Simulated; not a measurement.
The calculation used an electronic-structure code, DFT PBE, scalar-relativistic, plane waves, PAW. The screen uses 420 eV, coarse Γ-centred meshes (up to 0.6 Å⁻¹ on the start cell), Gaussian smearing of 0.15 eV, tolerances of 0.08 eV/Å and 0.8 GPa and 16 steps at most, with the symmetry of each start kept. Magnetic atoms start with parallel moments. Energies are free energies per atom, good to about 0.1 eV/atom between metallic cells, end volumes are rough, and groups of ends are read at 0.1 Å.

Two trial cells of GdN, not yet relaxed:

A.

```cif
data_structure
_symmetry_space_group_name_H-M 'P-1'
_symmetry_Int_Tables_number 2
_cell_length_a 3.5024
_cell_length_b 3.5123
_cell_length_c 4.1281
_cell_angle_alpha 92.660
_cell_angle_beta 109.493
_cell_angle_gamma 117.201
_cell_volume 41.36
loop_
_atom_site_label
_atom_site_type_symbol
_atom_site_symmetry_multiplicity
_atom_site_Wyckoff_symbol
_atom_site_fract_x
_atom_site_fract_y
_atom_site_fract_z
_atom_site_occupancy
Gd1 Gd 1 g 0.00000 0.50000 0.50000 1
N1 N 1 c 0.00000 0.50000 0.00000 1
```

B.

```cif
data_structure
_symmetry_space_group_name_H-M 'Fm-3m'
_symmetry_Int_Tables_number 225
_cell_length_a 5.3634
_cell_length_b 5.3634
_cell_length_c 5.3634
_cell_angle_alpha 90.000
_cell_angle_beta 90.000
_cell_angle_gamma 90.000
_cell_volume 154.29
loop_
_atom_site_label
_atom_site_type_symbol
_atom_site_symmetry_multiplicity
_atom_site_Wyckoff_symbol
_atom_site_fract_x
_atom_site_fract_y
_atom_site_fract_z
_atom_site_occupancy
Gd1 Gd 4 b 0.50000 0.00000 0.00000 1
N1 N 4 a 0.00000 0.00000 0.00000 1
```

Question: Compare their energies before and after the relaxation.

Answer: As given, B is lower by 1.41 eV/atom. Relaxed, both fall into the same structure. A goes from P-1 at 20.7 Å³/atom to Fm-3m at 15.4 Å³/atom and gains 1.70 eV/atom. B goes from Fm-3m at 19.3 Å³/atom to Fm-3m at 15.5 Å³/atom and gains 0.29 eV/atom. The closest pair in A goes from Gd–N at 2.06 Å to Gd–N at 2.49 Å. The closest pair in B goes from Gd–N at 2.68 Å to Gd–N at 2.50 Å. At the end, in A: around Gd lie 6 N at 2.49 Å; around N lie 6 Gd at 2.49 Å.

The 4f shell of Gd is treated without a Hubbard U, which places its levels poorly. Other magnetic orders may lie lower.

Cost: of two of the runs behind this (PBE cell relaxation; inputs of 2 atoms), the shorter took 8.9 s of wall time and the longer 86 s, on one thread of Intel Xeon Platinum 8259CL (Skylake/Cascade Lake). Launch command: `dft run input.yaml --threads 1 --pin off --max-ram 2560MiB --backend cpu --events-out ev --progress --plain --runs-dir out`. The hosts were shared, so the times are rough. The program was a development build.
